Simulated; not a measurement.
All numbers below come from an electronic-structure code, DFT PBE, scalar-relativistic, plane waves, PAW. Settings: cutoff 420 eV, Γ-centred meshes spaced at most about 0.3 Å⁻¹, and about 0.25 Å⁻¹ or finer for metals (2π included), Gaussian smearing. Spin is collinear.

These are static total energies at zero pressure.

Compare these two cells of MnAl₂B₃, each relaxed at this level.

1. (parallel moments up to 2.0 μB)

```
CELL_PARAMETERS angstrom
2.95530 0.00000 0.00000
-1.47765 2.55936 0.00000
0.00000 0.00000 15.80645
ATOMIC_POSITIONS crystal
Al 0.00000 0.00000 0.89469
Al 0.00000 0.00000 0.10531
Al 0.66667 0.33333 0.57302
Al 0.33333 0.66667 0.42698
Mn 0.00000 0.00000 0.69931
Mn 0.00000 0.00000 0.30069
B 0.66667 0.33333 0.79242
B 0.33333 0.66667 0.79225
B 0.33333 0.66667 0.20758
B 0.66667 0.33333 0.20775
B 0.33333 0.66667 0.00007
B 0.66667 0.33333 0.99992
```

2. (parallel moments up to 1.4 μB)

```
CELL_PARAMETERS angstrom
1.60980 -3.87338 0.00000
1.60980 3.87338 0.00000
0.00000 0.00000 8.91916
ATOMIC_POSITIONS crystal
Al 0.15478 0.84522 0.90900
Al 0.84522 0.15478 0.40900
Al 0.84522 0.15478 0.09100
Al 0.15478 0.84522 0.59100
Mn 0.13200 0.86800 0.25000
Mn 0.86800 0.13200 0.75000
B 0.55736 0.44264 0.41513
B 0.44264 0.55736 0.58487
B 0.44264 0.55736 0.91513
B 0.55736 0.44264 0.08487
B 0.56568 0.43432 0.75000
B 0.43432 0.56568 0.25000
```

Question: Which would you expect to be lower, and how large is the difference?

Answer: They are level within the accuracy (1 meV/atom apart, with cell 1 the lower in these runs). Cell 1 has space group P-3m1 (No. 164), 10.0 Å³/atom and no gap on its mesh; cell 2 has space group Cmcm (No. 63), 9.3 Å³/atom and no gap. Counting B atoms around Al and Mn (those within 1.25 times the shortest such distance or 1.15 times the sum of covalent radii, 1.27 where that leaves under three; a plus sign parts nearer from farther groups; the shortest distance is added where it exceeds 1.18 times the sum of covalent radii; a slash parts the counts of unlike sites), cell 1 has Mn 6, Al 1+3 from 3.5 Å/12 and cell 2 has Mn 7, Al 7. Cell 1 holds B–B nets (shortest 1.71 Å); cell 2 holds B–B chains (shortest 1.75 Å). In cell 1, around Al on its first site lie 12 B at 2.35–2.38 Å; around Mn lie 6 B at 2.25 Å and 3 Al at 2.63 Å; B on its first site is surrounded by 3 B at 1.71 Å, 3 Mn at 2.25 Å and 3 Al at 2.35 Å; 3 more sites not described. In cell 2, around Al lie 7 B at 2.23–2.37 Å, 3 Mn at 2.64–2.71 Å and 3 Al at 2.72–2.84 Å; Mn has 7 B at 2.22–2.34 Å and 6 Al at 2.64–2.71 Å; B on a site of symmetry m is surrounded by 2 B at 1.75–1.76 Å, 5 Al at 2.23–2.37 Å and 2 Mn at 2.26 Å; 1 more site not described. Both come from invented guesses. The lowest form computed isn't among them: it has space group P-3m1 (No. 164), 10.3 Å³/atom and lies 15 meV/atom below the best shown.

The k mesh leaves some 4 meV/atom of noise in the energy of each metallic cell. Another magnetic order may lie lower. Cells relaxed within their symmetry can be saddle points. Some types were kept out of the candidates beforehand, so the set may lack a known form.
